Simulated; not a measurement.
Two states of VO

```yaml
crystal:
  lattice:
    - [4.34043, 2.17022, 2.17022]
    - [2.17022, 4.34043, 2.17022]
    - [2.17022, 2.17022, 4.34043]
  atoms:
    - { symbol: V, position: [0.00000, 0.00000, 0.00000] }
    - { symbol: V, position: [0.50000, 0.50000, 0.50000] }
    - { symbol: O, position: [0.25000, 0.25000, 0.25000] }
    - { symbol: O, position: [0.75000, 0.75000, 0.75000] }
```

Level: PBE, with U_eff = 3.14 eV on V d (all-electron-ortho-atomic projectors); 420 eV; 7×7×7 Γ-centred mesh; fermi-dirac occupations (width 0.0136 eV); the program, fixed geometry.

State A: V1 up, V2 up (collinear spin). State B: V1 up, V2 down (collinear spin).

Question: Which state is lower, and how do they differ?

Answer: State B is lower by 118.4 meV an atom at zero smearing.

```tsv
state	free energy (meV/atom)	largest moment in a small sphere (μB)	net moment (μB/cell)	gap on mesh (eV)	pressure (GPa)	largest force (eV/Å)
A	118.4	2.29	6.00	1.38	14.2	0.00
B	0.0	2.24	0.00	2.16	8.4	0.00
```

Origin: a known structure type with other elements, at an estimated volume, so it need not be a known compound. Caveats: an odd or shifted mesh can miss the band edges, so this level's true gap may be smaller; atoms or cell far from equilibrium.

Of two timed runs behind this (inputs of 4 atoms), the shorter needed 49 s of wall time and the longer 57 s, on one thread of AMD EPYC 7R43 (Zen 3). Launch command: `dft run input.yaml --threads 1 --pin off --max-ram 2560MiB --backend cpu --events-out ev --progress --plain --runs-dir out`. The hosts were shared, and the program was a development build.
